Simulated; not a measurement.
# Is this Li3LaTe structure stable?

It was reached by relaxing an invented guess, and it needn't be the stable form of this composition.

All numbers below come from DFT PBE, scalar-relativistic, plane waves, PAW. Cutoff 420 eV, Γ-centred 10×10×6 mesh (5-atom cell), Gaussian smearing of 0.10 eV, no spin polarisation.

```
CELL_PARAMETERS angstrom
4.35402 0.00000 0.00000
0.00000 4.35402 0.00000
0.00000 0.00000 6.39188
ATOMIC_POSITIONS crystal
Li 0.00000 0.50000 0.41312
Li 0.00000 0.00000 0.13196
Li 0.50000 0.00000 0.41312
La 0.50000 0.50000 0.90078
Te 0.00000 0.00000 0.70272
```

Energies over the elements count from the elements' standard structures at the same level, with no fitted energy shifts.

Task: These tests were run: energy against the elements; random kick, then relaxation without symmetry; phonons on a 2×2×1 q mesh. What do they show?

Result:

| test | result |
| --- | --- |
| energy against the elements | −0.56 eV/atom |
| random kick, then relaxation without symmetry | returns |
| phonons on a 2×2×1 q mesh | imaginary modes down to 54i cm⁻¹ |

It fails one test: phonons on a 2×2×1 q mesh. So it isn't even a local minimum.

These runs have no spin–orbit coupling, which can matter for Te. The reference form of Te is held partly by dispersion forces, which this level lacks. The kick test ran on a coarse mesh. The run for the phonons used a 10×10×6 k mesh and Fermi–Dirac smearing of 0.15 eV.

Wall time of the runs, where recorded: PBE single point (5 atoms), 4.3 s; PBE cell relaxation (5 atoms), 47 s; PBE phonon run, 25 min. They ran on one thread of Arm Neoverse V2. Launch command: `dft run input.yaml --threads 1 --pin off --max-ram 3072MiB --backend cpu --events-out ev --progress --plain --runs-dir out`. Each time covers all that its run computed. The hosts were shared, and the program was a development build.
